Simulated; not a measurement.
Computed with DFT PBE, scalar-relativistic, plane waves, PAW. Several structures of GaAs3 were relaxed, and the powder pattern of one of them was computed from 10° to 70° in 2θ (λ = 1.5406 Å; lines under 1 % are left out).

Cu Kα1 powder pattern (kinematic, no thermal factors).
```tsv
2θ (°)	relative intensity
37.76	100
54.47	17
68.17	34
```

Question: Which structure gives it?
A.

```cif
data_structure
_symmetry_space_group_name_H-M 'Fm-3m'
_symmetry_Int_Tables_number 225
_cell_length_a 6.7332
_cell_length_b 6.7332
_cell_length_c 6.7332
_cell_angle_alpha 90.000
_cell_angle_beta 90.000
_cell_angle_gamma 90.000
_cell_volume 305.26
loop_
_atom_site_label
_atom_site_type_symbol
_atom_site_symmetry_multiplicity
_atom_site_Wyckoff_symbol
_atom_site_fract_x
_atom_site_fract_y
_atom_site_fract_z
_atom_site_occupancy
Ga1 Ga 4 a 0.00000 0.00000 0.00000 1
As1 As 4 b 0.50000 0.00000 0.00000 1
As2 As 8 c 0.25000 0.75000 0.75000 1
```

B.

```cif
data_structure
_symmetry_space_group_name_H-M 'P6_3/mmc'
_symmetry_Int_Tables_number 194
_cell_length_a 4.0187
_cell_length_b 4.0187
_cell_length_c 14.3965
_cell_angle_alpha 90.000
_cell_angle_beta 90.000
_cell_angle_gamma 120.000
_cell_volume 201.35
loop_
_atom_site_label
_atom_site_type_symbol
_atom_site_symmetry_multiplicity
_atom_site_Wyckoff_symbol
_atom_site_fract_x
_atom_site_fract_y
_atom_site_fract_z
_atom_site_occupancy
Ga1 Ga 2 c 0.33333 0.66667 0.25000 1
As1 As 2 b 0.00000 0.00000 0.25000 1
As2 As 4 f 0.33333 0.66667 0.54354 1
```

C.

```cif
data_structure
_symmetry_space_group_name_H-M 'Im-3m'
_symmetry_Int_Tables_number 229
_cell_length_a 5.4259
_cell_length_b 5.4259
_cell_length_c 5.4259
_cell_angle_alpha 90.000
_cell_angle_beta 90.000
_cell_angle_gamma 90.000
_cell_volume 159.74
loop_
_atom_site_label
_atom_site_type_symbol
_atom_site_symmetry_multiplicity
_atom_site_Wyckoff_symbol
_atom_site_fract_x
_atom_site_fract_y
_atom_site_fract_z
_atom_site_occupancy
Ga1 Ga 2 a 0.00000 0.00000 0.00000 1
As1 As 6 b 0.50000 0.00000 0.00000 1
```

D.

```cif
data_structure
_symmetry_space_group_name_H-M 'R3m:H'
_symmetry_Int_Tables_number 160
_cell_length_a 3.9327
_cell_length_b 3.9327
_cell_length_c 21.2688
_cell_angle_alpha 90.000
_cell_angle_beta 90.000
_cell_angle_gamma 120.000
_cell_volume 284.88
loop_
_atom_site_label
_atom_site_type_symbol
_atom_site_symmetry_multiplicity
_atom_site_Wyckoff_symbol
_atom_site_fract_x
_atom_site_fract_y
_atom_site_fract_z
_atom_site_occupancy
Ga1 Ga 3 a 0.33333 0.66667 0.28165 1
As1 As 3 a 0.33333 0.66667 0.16051 1
As2 As 3 a 0.66667 0.33333 0.32523 1
As3 As 3 a 0.66667 0.33333 0.10261 1
```

Answer: A. Its strongest line, at 2θ = 37.76°, has d = λ/(2 sin θ) = 2.381 Å and is the (2 2 0) reflection of the conventional Fm-3m cell with a = 6.733 Å. The others have their strongest lines at 31.7° (B); 33.0° (C); 46.1° (D).

The cells needn't be stable.
